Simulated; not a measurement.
input.yaml

```yaml
crystal:
  lattice:
    - [-2.245591907, 2.245591907, 1.2260931812]
    - [2.245591907, -2.245591907, 1.2260931812]
    - [2.245591907, 2.245591907, -1.2260931812]
  atoms:
    - { symbol: Fe, position: [0.0, 0.0, 0.0], spin: 2.5 }
    - { symbol: Fe, position: [0.75, 0.25, 0.5], spin: 2.5 }
hamiltonian:
  xc: rpbe
  pseudopotentials:
    kind: paw
    paw:
      Fe: "pseudopotentials/Fe.paw"
basis:
  ecutwfc: 420
  fft_grid_basis: typed
kpoints:
  mp_grid: { grid: [14, 14, 10], shift: [0, 0, 0] }
magnetization:
  spin_polarized: true
scf:
  occupations: { method: fermi_dirac, width: 0.05 }
relax:
  max_steps: 60
  f_tol: 0.01
  cell: {}
```

and its output:

```
Warning: crystal.symmetry: narrowed to the stabiliser of the k-point mesh — unitary ops 16 → 4; excluded 12 operations that carry a point of the 14×14×10 mesh (shift [0, 0, 0]) off the mesh (the run samples exactly the mesh kpoints.mp_grid names, as under crystal.symmetry.detect: false, and its converged state has the mesh's symmetry, not the crystal's; ε∞, the Born charges and the force constants of a linear response (`dielectric:` by the response, `phonons.method: dfpt`) are averaged over those of the crystal's operations that the state keeps within a tolerance, where `mesh_tensors`, `unaveraged_element` or `gamma_mean_max_change_ev_ang2` stands beside them; a row that `dielectric.field_direction` solves alone is averaged likewise, with nothing beside; a Γ-centred mesh of equal divisions is mapped onto itself by every operation and keeps the whole group, as does a half-shifted one under kpoints.further_shifts: images)
Engine: dft, aarch64-unknown-linux-gnu
Pseudopotentials: kind: paw
Pseudopotential: Fe, paw, valence charge 16, recommended cutoff 420 eV (normal) 
Functional definition: RPBE
  parameter kappa = 0.804
  parameter beta = 0.06672455060314922
  exchange = rpbe_x(kappa = kappa, mu = beta*pi^2/3)
  correlation = pbe_c(beta = beta)
Crystal: 2 atoms, lattice volume = 24.731 Å³
Basis set: ecut = 420 eV, 485 PW (Γ), exchange–correlation on 48×48×48 points (8 copies of the dense FFT grid, shifted against one another)
Bands: 23, of which v1, the nominal top of the filled ones, is band 16 counted from 1 (15 counted from 0)
Symmetry: 4 space group operations
k-points: 534 of 1960
Non-local potential: Fe, projectors of the file, l = 0: 3, l = 1: 2, l = 2: 3, l = 3: 1
PAW form: soft (Blöchl's): semilocal exchange-correlation on the pseudo side does not see the compensation charge
PAW frozen core: Fe, regenerated for the run's functional, and the local potential with it (the file was generated under x = pbe(κ = 0.804, μ = 0.2195149727645171), c = pbe(β = 0.06672455060314922))
PAW one-centre angular grid: Fe, 590 points (default); XC on 64 Gauss nodes
Initial density: superposition of atomic densities (chi_scale 0.1, normalization cell)
Starting moments: Σ|m| = 5 μB on 2 of 2 sites
Initial wavefunctions: pseudopotential atomic-orbital guess
Functional: x = rpbe, c = pbe(β = 0.06672455060314922)
SCF iter   1: F=—  HF=-8968.517869 eV  |F-HF|=—  |Δ(HF+E_count)|=         —  Δρ=6.79e-2 (↑3.40e-2 ↓6.79e-2)  dr2=1.24e0  dr2_m=2.01e-1  M=4.720 μB ∫|m|=4.767 μB  β_m=0.30  ethr=3.10e-3  ⟨swp⟩=5.1  Hψ=90997  notcnv=0
Mixer restart at iter 1: flushing history
SCF iter   2: F=—  HF=-8968.322845 eV  |F-HF|=—  |Δ(HF+E_count)|=   1.95e-1  Δρ=4.09e-2 (↑1.43e-2 ↓4.09e-2)  dr2=1.20e-1  dr2_m=1.58e-1  M=4.792 μB ∫|m|=4.856 μB  β_m=0.42  ethr=3.10e-3  ⟨swp⟩=2.1  Hψ=39275  notcnv=0  defer=1019
SCF iter   3: F=—  HF=-8969.043895 eV  |F-HF|=—  |Δ(HF+E_count)|=         —  Δρ=2.27e-2 (↑1.96e-2 ↓2.27e-2)  dr2=1.03e-2  dr2_m=9.12e-2  M=4.904 μB ∫|m|=5.000 μB  β_m=0.42  ethr=3.76e-4  ⟨swp⟩=2.9  Hψ=39231  notcnv=0  defer=1019
Mixer restart at iter 3: flushing history
SCF iter   4: F=—  HF=-8969.289534 eV  |F-HF|=—  |Δ(HF+E_count)|=   2.46e-1  Δρ=1.63e-2 (↑1.63e-2 ↓1.37e-2)  dr2=1.35e-2  dr2_m=4.40e-2  M=4.914 μB ∫|m|=5.027 μB  β_m=0.71  ethr=3.20e-5  ⟨swp⟩=2.3  Hψ=43773  notcnv=0  defer=1018
SCF iter   5: F=—  HF=-8969.528747 eV  |F-HF|=—  |Δ(HF+E_count)|=   2.39e-1  Δρ=1.86e-2 (↑1.86e-2 ↓3.35e-3)  dr2=5.28e-2  dr2_m=1.92e-2  M=4.780 μB ∫|m|=4.930 μB  β_m=0.54  ethr=3.20e-5  ⟨swp⟩=3.0  Hψ=56245  notcnv=0  defer=1016
...
SCF iter   6: F=—  HF=-8970.357339 eV  |F-HF|=—  |Δ(HF+E_count)|=  5.04e-10  Δρ=1.71e-7 (↑1.02e-7 ↓1.71e-7)  dr2=1.31e-11  dr2_m=1.11e-12  M=5.133 μB ∫|m|=5.423 μB  β_m=0.89  ethr=1.00e-12  ⟨swp⟩=1.6  Hψ=28938  notcnv=0
SCF iter   7: F=-8970.357339 eV  HF=-8970.357339 eV  |F-HF|=5.46e-12  |Δ(HF+E_count)|=  7.82e-11  Δρ=1.12e-7 (↑9.47e-8 ↓1.12e-7)  dr2=7.85e-12  dr2_m=5.41e-14  M=5.133 μB ∫|m|=5.423 μB  ethr=1.00e-12  ⟨swp⟩=4.0  Hψ=99382  notcnv=0
SCF 22 converged in 7 iterations: F = -8970.357339 eV  dr2 = 7.85e-12
relax step  22: F+E_penalty+E_count = -8970.35733857 eV  Δ(F+E_penalty+E_count) = -6.664e-5 eV  max|allowed force component| = 1.229e-5 eV/Å  Δτ_max = 0.0000 Å  P = -0.007 GPa  Ω = 24.697 Å³  stress off target by 2.22e-2 GPa  SCF on the basis re-selected at this cell (its energy is not comparable with the rows above)  (7 SCF iters)
basis re-selected at this cell: Δ(F+E_penalty+E_count) = -6.664e-5 eV, ΔP = -0.007 GPa vs the last step (what re-selecting the basis moved, of the pressure what is left beyond the Pulay correction that the steps carried, after the strain that the cell walked since its last selection, with what the two solves' SCF thresholds leave and, on support functions, any second-order correction that the steps lacked; it is no measure of the basis error at this ecutwfc). The dense FFT grid was sized anew with the basis: this SCF ran on 18×18×32 points, the steps before it on 18×18×30, so part of this shift can come from that change (see relax.cell in the input reference). This SCF's stress stands 2.22e-2 GPa from its target on what of the cell is left free (relax.cell.stress_tol is 5.00e-2 GPa) and its largest allowed force component is 1.23e-5 eV/Å (relax.f_tol is 1.00e-2 eV/Å): within both. The SCF that opened basis_selection 3 on the relax_step rows held site moments apart from the step before it or from the last such SCF, and the relaxation stands in the state that it held: that need not be the state that the run set out in. Its row bears moments_apart
SCF converged after 7 iterations
Magnetization: 5.1328 μB (18.5664 up, 13.4336 down)
Absolute magnetization: 5.4233 μB (∫|ρ↑−ρ↓|, with the PAW one-centre terms)
Spin contamination: 0.1067 ħ² per cell (⟨S²⟩ above its minimum at these occupations)
Per-site moments (μB) at R_I (Å): [(2.6232600524131624, 1.0249543839237616), (2.6232600524131624, 1.0249543839237616)]
Free energy (F): -8970.357339 eV
Harris-Foulkes:  -8970.357339 eV  (|F-HF|=5.46e-12)
Internal energy: -8970.346317 eV  (E = F + TS)
E sigma→0 (E₀):  -8970.351828 eV
Entropy (-TS):   -0.011022 eV (-5.511 meV/atom)
Fermi energy:    17.026045 eV
--- Per-component energies (eV) ---
  E_band       = -472.283422
  E_kinetic    = 695.910102
  E_local      = -4345.856257  (includes V_loc(G=0)·N_el)
  E_nonlocal   = 440.375468
  E_hartree    = 1819.679145
  E_xc         = -234.172445
  E_vxc        = -300.918918  (∫ρ·V_xc dr)
  E_paw        = -2745.019702  (= ΣΔE_a)
  E_vpaw       = -601.153943  (= ΣTr[D̂ρ^β])
  E_aug_tail   = 0.001598  (compensation charges beyond the density's cutoff)
  E_ewald      = -4601.167988
  E_core_change = -0.096238  (= ΣΔE_core)
  E_smearing   = -0.011022  (= −TS)
  E_closure    = 0.000000  (closes the sum)
  Σ components = -8970.357339   (vs F -8970.357339, Δ=0.00e0)
--- Forces (eV/Å), atoms counted from 1 ---
  atom   1  Fe     0.00001229    -0.00001229    -0.00000000
  atom   2  Fe    -0.00001229     0.00001229     0.00000000
  max |Σ_I F_I| component: 0.00e0 eV/Å
--- Stress (GPa, compression-positive) ---
        0.000142       0.008493       0.000217
        0.008493       0.000142       0.000217
        0.000216       0.000216      -0.022200
  P = ⅓ Tr σ = -0.0073 GPa (-0.073 kbar)
--- Relaxed structure (19 steps of the walk, 19 accepted, 3 SCFs on fresh bases) ---
  F+E_penalty+E_count = -8970.35733857 eV   max|allowed force component| = 1.229e-5 eV/Å   (the final SCF, on the basis selected at the relaxed cell)
  cell:  # Å, volume = 24.6967 Å³
    - [-1.6279035475162025, 1.6280562755046195, 1.2423689455167972]
    - [1.6280562755046195, -1.6279035475162025, 1.2423689455167972]
    - [3.0525904719432932, 3.0525904719432932, -1.2420892239262846]
  atoms:
    - { symbol: Fe, position: [1.7363939360194582e-5, -1.7363939360194582e-5, 2.3317770596276383e-28] }
    - { symbol: Fe, position: [0.74998263606064, 0.25001736393936014, 0.5] }
```

Launched by

```sh
dft run input.yaml --threads 2 --pin off --max-ram 5120MiB --backend cpu --events-out ev --progress --plain --runs-dir out
```

On 2 threads of Arm Neoverse V2 (shared host) this took about 370 s of wall time and 710 s of CPU time.
